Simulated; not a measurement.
# Structure relaxation of V₃As

These are results of DFT PBE, scalar-relativistic, plane waves, PAW, not measurements. Cutoff 420 eV, Γ-centred k mesh, Gaussian smearing, no spin polarisation in the final step.

V₃As was placed on the BiF3 (D0_3) structure type (Fm-3m, No. 225), with As in place of Bi, V in place of F, at a guessed volume.

```yaml
crystal:
  lattice:
    - [0.00000, 3.03527, 3.03527]
    - [3.03527, 0.00000, 3.03527]
    - [3.03527, 3.03527, 0.00000]
  atoms:
    - { symbol: V, position: [0.50000, 0.50000, 0.50000] }
    - { symbol: V, position: [0.25000, 0.25000, 0.25000] }
    - { symbol: V, position: [0.75000, 0.75000, 0.75000] }
    - { symbol: As, position: [0.00000, 0.00000, 0.00000] }
```

Steps on the 6×6×6 mesh (4 atoms). 3 of 5 steps are shown, and the free energy counts from the last. Trial steps that were taken back and renewals of the plane-wave basis can be among the rows.

| step | ΔF (meV/atom) | V (Å³/atom) | P (GPa) |
| --- | --- | --- | --- |
| 1 | 20.9 | 13.98 | -6.02 |
| 2 | -0.1 | 13.37 | -0.86 |
| 5 | 0.0 | 13.31 | 0.03 |

A final relaxation ran on a 14×14×14 mesh. The relaxed crystal, Fm-3m (No. 225):

```cif
data_structure
_symmetry_space_group_name_H-M 'Fm-3m'
_symmetry_Int_Tables_number 225
_cell_length_a 5.9714
_cell_length_b 5.9714
_cell_length_c 5.9714
_cell_angle_alpha 90.000
_cell_angle_beta 90.000
_cell_angle_gamma 90.000
_cell_volume 212.93
loop_
_atom_site_label
_atom_site_type_symbol
_atom_site_symmetry_multiplicity
_atom_site_Wyckoff_symbol
_atom_site_fract_x
_atom_site_fract_y
_atom_site_fract_z
_atom_site_occupancy
V1 V 4 b 0.50000 0.00000 0.00000 1
V2 V 8 c 0.25000 0.75000 0.75000 1
As1 As 4 a 0.00000 0.00000 0.00000 1
```

| Item | Value |
| --- | --- |
| Volume per atom | 13.31 Å³ |
| Density | 7.10 g/cm³ |
| Energy over the elements | -0.15 eV/atom |
| Gap on the 14×14×14 mesh | 0 eV (a metal) |

The zero of energy is the elements' standard structures at the same level; no fitted shifts are applied.

The final run used a 14×14×14 mesh on its 4-atom cell and 0.10 eV smearing. The k mesh leaves about 4 meV/atom of noise in metals.

A structure relaxed within its symmetry needn't be a true minimum.

Cost: 3 runs of about 0.32 core-minutes in all, on AMD EPYC 9B45 (Zen 5) (shared hosts).